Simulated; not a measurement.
CuO: levels with and without spin–orbit coupling

```yaml
crystal:
  lattice:
    - [0.00000, 2.26180, 2.26180]
    - [2.26180, 0.00000, 2.26180]
    - [2.26180, 2.26180, 0.00000]
  atoms:
    - { symbol: Cu, position: [0.00000, 0.00000, 0.00000] }
    - { symbol: O, position: [0.25000, 0.25000, 0.25000] }
```

Atoms are numbered in the order listed.

The structure comes from a relaxation in the same program, started in the zincblende type, and has space group F-43m. Whether it is a known phase or the ground state wasn't checked.

Methods: DFT, PBE, all-electron LAPW, scalar-relativistic; DFT, PBE, all-electron LAPW, Dirac equation with spin-orbit coupling.

The runs use a Γ-centred 16×16×16 k mesh, Fermi–Dirac smearing of 0.05 eV, basis error target 1 meV/atom, no spin polarisation.

Levels between -8 and 5 eV, each run counted from its own valence-band top where it has a gap, else its Fermi level. Scalar levels are listed once for both spins; with the coupling every spinor state is counted. Levels near the edges of the range can cross them.

(1) At Γ (0.000, 0.000, 0.000) the scalar-relativistic levels are -4.92 (×3), -2.03 (×2), 0.80 (×3), 0.93. What are they with spin–orbit coupling?

(2) At X (-0.500, -0.500, 0.000) the scalar-relativistic levels are -6.13, -4.21 (×2), -2.29, -1.80, -1.40, -1.13 (×2). What are they with spin–orbit coupling?

(3) At U (-0.375, -0.375, 0.250) the scalar-relativistic levels are -5.68, -4.69, -4.34, -2.41, -1.93, -1.64, -1.08, -0.69. What are they with spin–orbit coupling?

Answers

(1) -4.95 (×4), -4.90 (×2), -2.04 (×4), 0.77 (×4), 0.85 (×2), 0.92 (×2).

(2) -6.13 (×2), -4.22 (×2), -4.20 (×2), -2.32 (×2), -1.79 (×2), -1.46 (×2), -1.14 (×2), -1.09 (×2).

(3) -5.69, -5.68, -4.71, -4.68, -4.36, -4.33, -2.52, -2.36, -2.02, -1.88, -1.67, -1.62, -1.19, -1.00, -0.73, -0.65.

Run times: of two timed runs behind this (inputs of 2 atoms), the shorter took 57 s of wall time and the longer 4.5 min, on one thread of AMD EPYC 7R43 (Zen 3) or Arm Neoverse V2. Launch command: `dft run input.yaml --threads 1 --pin off --max-ram 2048MiB --backend cpu --events-out ev --progress --plain --runs-dir out`. The hosts were shared with other jobs. The program was a development build.
